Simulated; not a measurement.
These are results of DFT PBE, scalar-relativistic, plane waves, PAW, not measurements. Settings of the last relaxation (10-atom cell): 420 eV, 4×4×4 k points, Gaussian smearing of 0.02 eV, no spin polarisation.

Formation energies are uncorrected and refer to the elements' standard structures at the same level. The references include crystalline Br.

Problem. Find a candidate cubic wide-gap insulator made of Br and Si, with a gap near 3.7 eV, a formation energy near −0.83 eV/atom and a density near 1.7 g/cm³, in a cell of 10 atoms. Its symmetry should be Fm-3m (No. 225).

Solution. SiBr4, space group Fm-3m (No. 225). Si is surrounded by 4 Br at 2.21 Å; Br has 1 Si at 2.21 Å.

```cif
data_structure
_symmetry_space_group_name_H-M 'Fm-3m'
_symmetry_Int_Tables_number 225
_cell_length_a 13.8799
_cell_length_b 13.8799
_cell_length_c 13.8799
_cell_angle_alpha 90.000
_cell_angle_beta 90.000
_cell_angle_gamma 90.000
_cell_volume 2673.98
loop_
_atom_site_label
_atom_site_type_symbol
_atom_site_symmetry_multiplicity
_atom_site_Wyckoff_symbol
_atom_site_fract_x
_atom_site_fract_y
_atom_site_fract_z
_atom_site_occupancy
Si1 Si 8 c 0.25000 0.75000 0.75000 1
Br1 Br 32 f 0.34199 0.34199 0.84199 1
```

The volume per atom is 66.8 Å³ and the density is 1.7 g/cm³. The energy over the elements is −0.826 eV/atom. The gap on the 4×4×4 mesh of the 10-atom cell is 3.73 eV.

The cell was found from a structure generator's guess, not taken from experiment. Other answers may fit too; this one was computed.

Weakly bound directions are ill-defined at this level, which has no dispersion term. Kohn–Sham gaps at this level usually fall short of measured ones. The reference form of Br is held partly by dispersion forces, which this level lacks. A structure relaxed within its symmetry needn't be a true minimum.

Time and hardware: 3 of the runs behind this (PBE cell relaxation; inputs of 10 atoms) took 31 s to 2.5 min of wall time each, on one thread of Intel Xeon at 2.7 GHz. Launch command: `dft run input.yaml --threads 1 --pin off --max-ram 2560MiB --backend cpu --events-out ev --progress --plain --runs-dir out`. The hosts were shared, so the times are rough. The program was a development build.
